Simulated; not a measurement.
Method: DFT PBE, scalar-relativistic, plane waves, PAW. Settings: cutoff 420 eV, Γ-centred meshes spaced at most about 0.3 Å⁻¹, and about 0.25 Å⁻¹ or finer for metals (2π included), Gaussian smearing. Spin is collinear in cells that carry moments; the others ran without spin or lost their moments.

Each guess is relaxed in cell and atoms at zero pressure, on a coarse mesh first where it starts far from rest and then on a converged one. The steps can't lower the symmetry of the start, but it can rise. Energies are static (0 K, no zero-point motion).

Two unrelaxed guesses for Sc4Te:

A.

Space group P-43m (No. 215). a = 4.909 Å, b = 4.909 Å, c = 4.909 Å, α = 90.00°, β = 90.00°, γ = 90.00°
```tsv
atom	site	symmetry	x	y	z
Sc	4e	.3m	0.2500	0.2500	0.2500
Te	1a	-43m	0.0000	0.0000	0.0000
```

B.

Space group Im-3m (No. 229). a = 6.023 Å, b = 6.023 Å, c = 6.023 Å, α = 90.00°, β = 90.00°, γ = 90.00°
| atom | site | symmetry | x | y | z |
| --- | --- | --- | --- | --- | --- |
| Sc | 8c | .-3m | 0.2500 | 0.2500 | 0.7500 |
| Te | 2a | m-3m | 0.0000 | 0.0000 | 0.0000 |

Task: Do they relax into the same structure? If not, which is lower?

Result: No. B ends lower, by 69 meV/atom. A: P-43m at 23.7 Å³/atom → P-43m at 31.5 Å³/atom; B: Im-3m at 21.9 Å³/atom → Im-3m at 29.0 Å³/atom. Counting Sc atoms around Te (those within 1.25 times the shortest such distance or 1.15 times the sum of covalent radii), the end of A has Te 4 and the end of B has Te 8. End of A. Conventional cell: a = 5.400 Å. Sc has 1 Te at 2.75 Å and 3 Sc at 3.14 Å; Te has 4 Sc at 2.75 Å. End of B. Conventional cell: a = 6.620 Å. Sc has 2 Te at 2.87 Å and 6 Sc at 3.31 Å; Te is surrounded by 8 Sc at 2.87 Å.

Ends held by symmetry can be saddle points. Neither end is the lowest form computed: that has space group Pm-3m (No. 221) and lies 46 meV/atom below the better end. Even the lowest of the cells shown lies +0.16 eV/atom against the elements. These runs have no spin–orbit coupling, which can matter for Te. The magnetic state reached may not be the lowest. Some structure types and database cells were kept out of the candidates from the start, so a known form may be missing.
